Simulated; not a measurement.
**GeSe: from a first guess to the relaxed zincblende type**

First guess:

```yaml
crystal:
  lattice:
    - [0.00000, 2.80598, 2.80598]
    - [2.80598, 0.00000, 2.80598]
    - [2.80598, 2.80598, 0.00000]
  atoms:
    - { symbol: Ge, position: [0.00000, 0.00000, 0.00000] }
    - { symbol: Se, position: [0.25000, 0.25000, 0.25000] }
```

Method: DFT, PBE, PAW with the program's default frozen-core files, scalar-relativistic.

Cell and atoms relax within the symmetry of the start on a 10×10×10 k mesh with 0.08 eV Fermi–Dirac smearing.

The start is built from a prototype, known or not as a phase of this compound; the cutoff is 420 eV.

(1) What is the pressure of the first guess?

(2) What does it relax to?

(3) How much energy does the relaxation release?

Answers

(1) 23.6 GPa.

(2) a = 6.345 Å, b = 6.345 Å, c = 6.345 Å, α = 90.00°, β = 90.00°, γ = 90.00° (conventional cell), 31.93 Å³ per atom:
Space group F-43m (No. 216). a = 6.345 Å, b = 6.345 Å, c = 6.345 Å, α = 90.00°, β = 90.00°, γ = 90.00°
```tsv
atom	site	symmetry	x	y	z
Ge	4a	-43m	0.0000	0.0000	0.0000
Se	4d	-43m	0.2500	0.2500	0.7500
```

(3) 548 meV/atom.

The run behind this (2 atoms in its input) took 39 s of wall time on one thread (processor not recorded). The program was a development build.
